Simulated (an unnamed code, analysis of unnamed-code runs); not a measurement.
# A defect in a sheet: V_O (site 2) in monolayer VBiO4, part 2 of 3

We look for the structure, spin, formation energy and gap states of neutral V_O (site 2) in monolayer VBiO4. Model: a cell of 48 host atoms with 1 O taken out.

unnamed code; plane-wave PAW DFT, PBE; supercells relaxed in a periodic cell with vacuum, the primitive cell and the final single points with the Coulomb interaction cut along the normal.

So far, gap on the k-mesh (eV): step 4 (band edges against the vacuum level) 2.60.

## Step 5: Relaxing the neutral defect

Level of this step: plane-wave PAW DFT, PBE, fully periodic cell with vacuum; relaxation of a defect in a monolayer at fixed charge, a uniform background where charged (unnamed code).

Atoms start from random displacements, so no symmetry is imposed. The relaxation runs in a plain periodic cell, 19 Å high against 36 Å with the cut-off, with 14 Å between the perfect sheet and its image; that is cheaper, but a defect with a dipole feels the field of its images there. Several total moments are run in turn (0 without spin polarisation, the others held), because an open shell can settle in more than one spin state.

Contents of q0_M2.relax_smeared/input.yaml:

```yaml
crystal:
  lattice:
    - [9.88788373, 0.13037701, 0.0]
    - [0.06488281, 10.77862394, 0.0]
    - [0.0, 0.0, 19.0]
  atoms:
    - { symbol: V, position: [0.0, 0.0, 0.42553743] }
    - { symbol: V, position: [0.5, 0.25, 0.57446257] }
    - { symbol: Bi, position: [0.25, 0.0, 0.56741638] }
    - { symbol: Bi, position: [0.25, 0.25, 0.43258362] }
    - { symbol: O, position: [0.36949813, 0.41957067, 0.47424918] }
    - { symbol: O, position: [0.13050187, 0.08042933, 0.47424918] }
    - { symbol: O, position: [0.42421623, 0.35784931, 0.62410287] }
    - { symbol: O, position: [0.07578377, 0.14215069, 0.62410287] }
    - { symbol: O, position: [0.13050187, 0.33042933, 0.52575082] }
    - { symbol: O, position: [0.36949813, 0.16957067, 0.52575082] }
    - { symbol: O, position: [0.07578377, 0.39215069, 0.37589713] }
    - { symbol: O, position: [0.42421623, 0.10784931, 0.37589713] }
    - { symbol: V, position: [0.0, 0.5, 0.42553743] }
    - { symbol: V, position: [0.5, 0.75, 0.57446257] }
    - { symbol: Bi, position: [0.25, 0.5, 0.56741638] }
    - { symbol: Bi, position: [0.25, 0.75, 0.43258362] }
    - { symbol: O, position: [0.36949813, 0.91957067, 0.47424918] }
    - { symbol: O, position: [0.13050187, 0.58042933, 0.47424918] }
    - { symbol: O, position: [0.42421623, 0.85784931, 0.62410287] }
    - { symbol: O, position: [0.07578377, 0.64215069, 0.62410287] }
    - { symbol: O, position: [0.13050187, 0.83042933, 0.52575082] }
    - { symbol: O, position: [0.36949813, 0.66957067, 0.52575082] }
    - { symbol: O, position: [0.07578377, 0.89215069, 0.37589713] }
    - { symbol: O, position: [0.42421623, 0.60784931, 0.37589713] }
    - { symbol: V, position: [0.5, 0.0, 0.42553743] }
    - { symbol: V, position: [1.0, 0.25, 0.57446257] }
    - { symbol: Bi, position: [0.75, 0.0, 0.56741638] }
    - { symbol: Bi, position: [0.75, 0.25, 0.43258362] }
    - { symbol: O, position: [0.86949813, 0.41957067, 0.47424918] }
    - { symbol: O, position: [0.63050187, 0.08042933, 0.47424918] }
    - { symbol: O, position: [0.92421623, 0.35784931, 0.62410287] }
    - { symbol: O, position: [0.57578377, 0.14215069, 0.62410287] }
    - { symbol: O, position: [0.63050187, 0.33042933, 0.52575082] }
    - { symbol: O, position: [0.86949813, 0.16957067, 0.52575082] }
    - { symbol: O, position: [0.92421623, 0.10784931, 0.37589713] }
    - { symbol: V, position: [0.5, 0.5, 0.42553743] }
    - { symbol: V, position: [1.0, 0.75, 0.57446257] }
    - { symbol: Bi, position: [0.75, 0.5, 0.56741638] }
    - { symbol: Bi, position: [0.75, 0.75, 0.43258362] }
    - { symbol: O, position: [0.86949813, 0.91957067, 0.47424918] }
    - { symbol: O, position: [0.63050187, 0.58042933, 0.47424918] }
    - { symbol: O, position: [0.92421623, 0.85784931, 0.62410287] }
    - { symbol: O, position: [0.57578377, 0.64215069, 0.62410287] }
    - { symbol: O, position: [0.63050187, 0.83042933, 0.52575082] }
    - { symbol: O, position: [0.86949813, 0.66957067, 0.52575082] }
    - { symbol: O, position: [0.57578377, 0.89215069, 0.37589713] }
    - { symbol: O, position: [0.92421623, 0.60784931, 0.37589713] }
basis:
  ecutwfc: 420
  xc_grid: 2
hamiltonian:
  xc: pbe
kpoints:
  mp_grid: { grid: [1, 1, 1] }
magnetization:
  spin_polarized: true
  initial_magnetization: 2
  spin_locking: { lock_magnetization: hard }
scf:
  occupations: { method: fermi_dirac, width: 0.01 }
  max_iter: 100
output:
  forces: true
relax:
  f_tol: 0.03
  max_steps: 80
  random_displacement: { amplitude: 0.05, seed: 1355 }
```

The run is started by

```sh
$ dft run input.yaml --threads 4 --pin off --max-ram 9420MiB --backend cpu --events-out ev --progress --plain --runs-dir out
```

Numbers of over 12 decimals in the logs are rounded to 6 here.

Output:

```text
[...]
Crystal: 47 atoms, lattice volume = 2024.817 Å³
Basis set: ecut = 420 eV, 39563 PW (Γ), exchange–correlation on 144×150×256 points (8 copies of the dense FFT grid, shifted against one another)
Bands: 253, of which v1, the nominal top of the filled ones, is band 205 counted from 1 (204 counted from 0)
Symmetry: 1 space group operations
k-points: 1
[...]
Starting moments: Σ|m| = 2 μB on 47 of 47 sites
[...]
SCF iter   1: F=—  HF=-139960.599208 eV  |F-HF|=—  |Δ(HF+E_count)|=         —  Δρ=4.11e-2 (↑3.91e-2 ↓4.11e-2)  dr2=1.40e2  dr2_m=1.99e-1  M=2.000 μB ∫|m|=2.037 μB  β_m=0.30  ethr=3.10e-3  ⟨swp⟩=8.0  Hψ=2092  notcnv=0  defer=42
[...]
spin=Collinear: Resta preconditioning applied to the charge; magnetization (m = ρ↑ − ρ↓) channel mixes plain (no charge-response kernel on spin).
SCF iter   2: F=—  HF=-140032.257399 eV  |F-HF|=—  |Δ(HF+E_count)|=    7.17e1  Δρ=1.61e-2 (↑1.52e-2 ↓1.61e-2)  dr2=2.51e1  dr2_m=2.24e-1  M=2.000 μB ∫|m|=2.040 μB  β_m=0.39  ethr=3.10e-3  ⟨swp⟩=3.0  Hψ=1000  notcnv=0  defer=84
[...]
SCF iter  14: F=-140071.264170 eV  HF=-140071.264176 eV  |F-HF|=6.30e-6  |Δ(HF+E_count)|=   1.85e-6  Δρ=1.24e-5 (↑1.24e-5 ↓7.47e-6)  dr2=7.27e-6  dr2_m=5.55e-7  M=2.000 μB ∫|m|=2.313 μB  ethr=7.47e-10  ⟨swp⟩=1.5  Hψ=1431  notcnv=0
SCF 1 converged in 14 iterations: F = -140071.264170 eV  dr2 = 7.27e-6
[...]
relax step   1: F+E_penalty+E_count = -140071.26417019 eV  Δ(F+E_penalty+E_count) = +0.000e0 eV  max|allowed force component| = 2.561e0 eV/Å  Δτ_max = 0.0000 Å  (14 SCF iters, dr2 threshold 2.25e-5 eV, accepted)
[...]
relax step   2: F+E_penalty+E_count = -140072.09997658 eV  Δ(F+E_penalty+E_count) = -8.358e-1 eV  max|allowed force component| = 9.003e-1 eV/Å  Δτ_max = 0.1932 Å  (9 SCF iters, dr2 threshold 1.00e-4 eV, accepted)
relax step   3: F+E_penalty+E_count = -140072.37304475 eV  Δ(F+E_penalty+E_count) = -2.731e-1 eV  max|allowed force component| = 6.159e-1 eV/Å  Δτ_max = 0.0838 Å  (8 SCF iters, dr2 threshold 5.07e-5 eV, accepted)
relax step   4: F+E_penalty+E_count = -140072.48324763 eV  Δ(F+E_penalty+E_count) = -1.102e-1 eV  max|allowed force component| = 3.440e-1 eV/Å  Δτ_max = 0.1270 Å  (7 SCF iters, dr2 threshold 4.69e-5 eV, accepted)
relax step   5: F+E_penalty+E_count = -140072.66383054 eV  Δ(F+E_penalty+E_count) = -1.806e-1 eV  max|allowed force component| = 5.039e-1 eV/Å  Δτ_max = 0.1947 Å  (9 SCF iters, dr2 threshold 3.69e-5 eV, accepted)
relax step   6: F+E_penalty+E_count = -140072.70463111 eV  Δ(F+E_penalty+E_count) = -4.080e-2 eV  max|allowed force component| = 1.324e0 eV/Å  Δτ_max = 0.1950 Å  (10 SCF iters, dr2 threshold 7.92e-5 eV, accepted)
relax step   7: F+E_penalty+E_count = -140072.86078943 eV  Δ(F+E_penalty+E_count) = -1.562e-1 eV  max|allowed force component| = 2.787e-1 eV/Å  Δτ_max = 0.0574 Å  (8 SCF iters, dr2 threshold 1.00e-4 eV, accepted)
relax step   8: F+E_penalty+E_count = -140072.83227867 eV  Δ(F+E_penalty+E_count) = +2.851e-2 eV  max|allowed force component| = 4.678e-1 eV/Å  Δτ_max = 0.2000 Å  (12 SCF iters, dr2 threshold 4.85e-6 eV, rejected (line search))
relax step   9: F+E_penalty+E_count = -140072.90584502 eV  Δ(F+E_penalty+E_count) = -4.506e-2 eV  max|allowed force component| = 2.143e-1 eV/Å  Δτ_max = 0.0834 Å  (14 SCF iters, accepted)
relax step  10: F+E_penalty+E_count = -140072.87097376 eV  Δ(F+E_penalty+E_count) = +3.487e-2 eV  max|allowed force component| = 4.287e-1 eV/Å  Δτ_max = 0.1000 Å  (10 SCF iters, dr2 threshold 2.87e-6 eV, rejected (line search))
relax step  11: F+E_penalty+E_count = -140072.91604714 eV  Δ(F+E_penalty+E_count) = -1.020e-2 eV  max|allowed force component| = 1.230e-1 eV/Å  Δτ_max = 0.0486 Å  (12 SCF iters, accepted)
relax step  12: F+E_penalty+E_count = -140072.91971153 eV  Δ(F+E_penalty+E_count) = -3.664e-3 eV  max|allowed force component| = 9.101e-2 eV/Å  Δτ_max = 0.0262 Å  (9 SCF iters, dr2 threshold 4.99e-6 eV, accepted)
relax step  13: F+E_penalty+E_count = -140072.92032424 eV  Δ(F+E_penalty+E_count) = -6.127e-4 eV  max|allowed force component| = 7.509e-2 eV/Å  Δτ_max = 0.0383 Å  (9 SCF iters, dr2 threshold 2.73e-6 eV, accepted)
relax step  14: F+E_penalty+E_count = -140072.92352382 eV  Δ(F+E_penalty+E_count) = -3.200e-3 eV  max|allowed force component| = 3.966e-2 eV/Å  Δτ_max = 0.0177 Å  (8 SCF iters, dr2 threshold 3.08e-6 eV, accepted)
relax step  15: F+E_penalty+E_count = -140072.92237896 eV  Δ(F+E_penalty+E_count) = +1.145e-3 eV  max|allowed force component| = 1.048e-1 eV/Å  Δτ_max = 0.0335 Å  (10 SCF iters, rejected (line search))
relax step  16: F+E_penalty+E_count = -140072.92672786 eV  Δ(F+E_penalty+E_count) = -3.204e-3 eV  max|allowed force component| = 3.662e-2 eV/Å  Δτ_max = 0.0163 Å  (11 SCF iters, accepted)
relax step  17: F+E_penalty+E_count = -140072.87105011 eV  Δ(F+E_penalty+E_count) = +5.568e-2 eV  max|allowed force component| = 3.701e-1 eV/Å  Δτ_max = 0.0699 Å  (11 SCF iters, rejected (line search))
relax step  18: F+E_penalty+E_count = -140072.92790019 eV  Δ(F+E_penalty+E_count) = -1.172e-3 eV  max|allowed force component| = 3.650e-2 eV/Å  Δτ_max = 0.0087 Å  (12 SCF iters, accepted)
relax step  19: F+E_penalty+E_count = -140072.92461416 eV  Δ(F+E_penalty+E_count) = +3.286e-3 eV  max|allowed force component| = 1.087e-1 eV/Å  Δτ_max = 0.0399 Å  (9 SCF iters, dr2 threshold 1.14e-6 eV, rejected (line search))
relax step  20: F+E_penalty+E_count = -140072.92838128 eV  Δ(F+E_penalty+E_count) = -4.811e-4 eV  max|allowed force component| = 6.253e-2 eV/Å  Δτ_max = 0.0200 Å  (10 SCF iters, accepted)
relax step  21: F+E_penalty+E_count = -140072.92967986 eV  Δ(F+E_penalty+E_count) = -1.299e-3 eV  max|allowed force component| = 3.508e-2 eV/Å  Δτ_max = 0.0097 Å  (8 SCF iters, dr2 threshold 3.89e-6 eV, accepted)
[...]
relax step  22: F+E_penalty+E_count = -140072.92993932 eV  Δ(F+E_penalty+E_count) = -2.595e-4 eV  max|allowed force component| = 1.425e-2 eV/Å  Δτ_max = 0.0056 Å  (9 SCF iters, accepted)
[...]
the band table was solved once a step of the walk had ended and its energy, with any forces and stress, was formed, with the checks that follow a solve (2290 applications of the Hamiltonian). They found nothing against the state; [...]
SCF converged after 9 iterations
Stability checked in part: among states of this total moment the steps that led to this state did not find it unstable. No probe was made; neither looks for a lower state of another moment (fixed_total_moment; see scf.lower_state_search)
Magnetization: 2.0000 μB (206.0000 up, 204.0000 down)
Absolute magnetization: 2.4644 μB (∫|ρ↑−ρ↓|, with the PAW one-centre terms)
[...]
Per-site moments (μB) at R_I (Å): [(0.275362, 0.704255), (0.017272, 0.683689), (0.00238169, 0.939189), [... 44 left out ...]
Free energy (F): -140072.929939 eV
[...]
Internal energy: -140072.928863 eV  (E = F + TS)
E sigma→0 (E₀):  -140072.929401 eV
Entropy (-TS):   -0.001076 eV (-0.023 meV/atom)
Fermi energy:    0.038991 (↑ 0.039068, ↓ -1.209344) eV
[...]
--- Forces (eV/Å), atoms counted from 1 ---
  atom   1  V     -0.00039301    -0.00506628     0.00376363
  atom   2  V      0.01424674    -0.00378178    -0.00720230
  [... 1 atom left out ...]
  atom   4  Bi    -0.00688799     0.00301316    -0.00686999
  atom   5  O      0.00276433     0.00300556     0.00262828
  [... 6 atoms left out ...]
  atom  12  O     -0.00344728     0.00524942    -0.00155012
  [... 11 atoms left out ...]
  atom  24  O     -0.00713307     0.00538806    -0.00408025
  [... 3 atoms left out ...]
  atom  28  Bi     0.00445936     0.00341522     0.00136423
  atom  29  O      0.00475397    -0.00126315    -0.00124095
  atom  30  O      0.00771803     0.00455409     0.00734053
  [... 2 atoms left out ...]
  atom  33  O     -0.00299234    -0.01025578     0.00405067
  [... 2 atoms left out ...]
  atom  36  V      0.00452487    -0.00675316     0.00374616
  [... 4 atoms left out ...]
  atom  41  O     -0.00016867     0.00147755    -0.00227823
  [... 6 atoms left out ...]
  max |Σ_I F_I| component: 4.80e-6 eV/Å
--- Band table (eV) ---
[...]
--- Relaxed structure (22 steps of the walk, 17 accepted, 0 SCFs on fresh bases) ---
  F+E_penalty+E_count = -140072.92993932 eV   max|allowed force component| = 1.425e-2 eV/Å
  atoms:
    - { symbol: V, position: [-0.005011, 0.008217, 0.428171] }
    - { symbol: V, position: [0.497273, 0.249813, 0.576354] }
    [... 1 atom left out ...]
    - { symbol: Bi, position: [0.258130, 0.254069, 0.430000] }
    - { symbol: O, position: [0.368961, 0.419502, 0.476161] }
    [... 6 atoms left out ...]
    - { symbol: O, position: [0.436249, 0.115980, 0.374320] }
    [... 11 atoms left out ...]
    - { symbol: O, position: [0.412744, 0.611113, 0.368703] }
    [... 3 atoms left out ...]
    - { symbol: Bi, position: [0.753154, 0.242358, 0.435768] }
    - { symbol: O, position: [0.879939, 0.413568, 0.475765] }
    - { symbol: O, position: [0.635162, 0.076824, 0.474958] }
    [... 2 atoms left out ...]
    - { symbol: O, position: [0.632074, 0.329137, 0.531586] }
    [... 2 atoms left out ...]
    - { symbol: V, position: [0.471154, 0.550851, 0.441776] }
    [... 4 atoms left out ...]
    - { symbol: O, position: [0.648668, 0.568121, 0.463369] }
    [... 6 atoms left out ...]
```

Run time: 9.7 min. Hardware: 4 threads of Arm Neoverse V2, shared host; peak memory 3 GiB; 38 min of CPU time.

In the next tables energies count from the displaced start, and moves from the positions in the input.

Step by step:

| step | energy less that of the first step (eV) | largest force component (eV/Å) |
| --- | --- | --- |
| 1 | 0.0000 | 2.5611 |
| 2 | -0.8358 | 0.9003 |
| 3 | -1.1089 | 0.6159 |
| 4 | -1.2191 | 0.3440 |
| 5 | -1.3997 | 0.5039 |
| 6 | -1.4405 | 1.3242 |
| 7 | -1.5966 | 0.2787 |
| 8 | -1.5681 | 0.4678 |
| 9 | -1.6417 | 0.2143 |
| 10 | -1.6068 | 0.4287 |
| 11 | -1.6519 | 0.1230 |
| 12 | -1.6555 | 0.0910 |
| 13 | -1.6562 | 0.0751 |
| 14 | -1.6594 | 0.0397 |
| 15 | -1.6582 | 0.1048 |
| 16 | -1.6626 | 0.0366 |
| 17 | -1.6069 | 0.3701 |
| 18 | -1.6637 | 0.0365 |
| 19 | -1.6604 | 0.1087 |
| 20 | -1.6642 | 0.0625 |
| 21 | -1.6655 | 0.0351 |
| 22 | -1.6658 | 0.0142 |

Relaxation steps 8, 10, 15, 17, 19 were tried and not accepted.

The atoms that moved most (Å, from the sites as typed, ahead of the random displacement, the mean shift of all atoms taken out):

| atom | dx | dy | dz | length |
| --- | --- | --- | --- | --- |
| V36 | -0.283 | 0.547 | 0.313 | 0.691 |
| O22 | 0.188 | -0.124 | -0.266 | 0.348 |
| O41 | 0.178 | -0.127 | -0.203 | 0.298 |
| Bi16 | -0.221 | 0.159 | -0.101 | 0.290 |
| O35 | -0.146 | 0.119 | 0.093 | 0.210 |
| O19 | -0.081 | -0.171 | -0.077 | 0.204 |
| O24 | -0.114 | 0.037 | -0.133 | 0.179 |
| O12 | 0.118 | 0.092 | -0.026 | 0.152 |

Neighbours of the ideal centre at the end:

| atom | distance (Å) |
| --- | --- |
| V36 | 2.344 |
| Bi28 | 2.621 |
| O41 | 2.633 |
| O5 | 2.806 |
| O24 | 2.836 |
| O33 | 3.083 |
| O12 | 3.305 |
| O29 | 3.567 |

All neutral relaxations:

| moment (μB) | filling | outcome | structures computed | largest displacement from the input (Å) | added thickness (Å) | time |
| --- | --- | --- | --- | --- | --- | --- |
| 0 | fixed | converged | 13 | 1.41 | 0.51 | 2.1 min |
| 2 | smeared | converged | 22 | 0.69 | 0.19 | 9.7 min |

With the common shift of the atoms taken out, the largest displacement is 0.69 Å, and the sheet with its defect is 0.19 Å thicker than the perfect one.

(Part 2 of 3 ends here.)

[Logs are printed without paths, hosts, clocks, repeated set-up lines and the standing remarks that a program may print on its own settings, such as how far it seeks lower states.]

[Hosts, paths, dates, database ids (printed as entryN), source tags and the programs' standing remarks are cut or masked in the printed files.]

[Maps of the electrostatic potential energy from the unnamed code leave out the sawtooth potential of an applied field or a dipole correction, so their vacuum need not be flat.]
